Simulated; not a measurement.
All numbers below come from DFT PBE, scalar-relativistic, plane waves, PAW. All cells share a 420 eV cutoff and Γ-centred k meshes spaced at most about 0.3 Å⁻¹ (about 0.25 or finer for metals, 2π included). Spin is collinear in cells that carry moments; the others ran without spin or lost their moments.

These are static total energies at zero pressure.

Two forms of Tl3ReTe4 were relaxed alike.

A. (parallel moments up to 0.2 μB)

```xyz
8
Lattice="-4.1646 4.1646 4.1646 4.1646 -4.1646 4.1646 4.1646 4.1646 -4.1646" Properties=species:S:1:pos:R:3 pbc="T T T"
Tl    4.1646    0.0000    0.0000
Tl    0.0000    4.1646    0.0000
Tl    0.0000    0.0000    4.1646
Te   -1.4661    1.4661    1.4661
Te    1.4661   -1.4661    1.4661
Te    1.4661    1.4661   -1.4661
Te    2.6985    2.6985    2.6985
Re    0.0000    0.0000    0.0000
```

B. (no moments)

```xyz
8
Lattice="7.0984 0.0000 0.0000 0.0000 7.0984 0.0000 0.0000 0.0000 7.0984" Properties=species:S:1:pos:R:3 pbc="T T T"
Tl    0.0000    3.5492    3.5492
Tl    3.5492    0.0000    3.5492
Tl    3.5492    3.5492    0.0000
Re    0.0000    0.0000    0.0000
Te    5.6313    5.6313    5.6313
Te    1.4671    1.4671    5.6313
Te    1.4671    5.6313    1.4671
Te    5.6313    1.4671    1.4671
```

Question: Which is lower in energy, and by how much?

Answer: A is lower, by 97 meV/atom. A has space group I-43m (No. 217), 36.1 Å³/atom and no gap on its mesh; B has space group P-43m (No. 215), 44.7 Å³/atom and no gap. Counting Te atoms around Re and Tl (those within 1.25 times the shortest such distance or 1.15 times the sum of covalent radii; a plus sign parts nearer from farther groups; the shortest distance is added where it is long for a bond), A has Tl 4+4 from 3.4 Å, Re 4 and B has Tl 4, Re 4. Their magnetic states differ too, which can make part of the margin. The denser one is the lower, and pressure would at first widen the difference. In A, Tl has 4 Te at 3.40 Å, 4 Te at 4.09 Å, 2 Re at 4.16 Å and 4 Tl at 4.16 Å; Te is surrounded by 1 Re at 2.54 Å, 3 Tl at 3.40 Å and 3 Tl at 4.09 Å; Re has 4 Te at 2.54 Å and 6 Tl at 4.16 Å. In B, Tl has 4 Te at 3.29 Å; Re is surrounded by 4 Te at 2.54 Å; Te has 1 Re at 2.54 Å and 3 Tl at 3.29 Å. Both come from invented guesses.

These runs have no spin–orbit coupling, which can matter for Re, Te and Tl. Another magnetic order may lie lower. Cells relaxed within their symmetry can be saddle points.
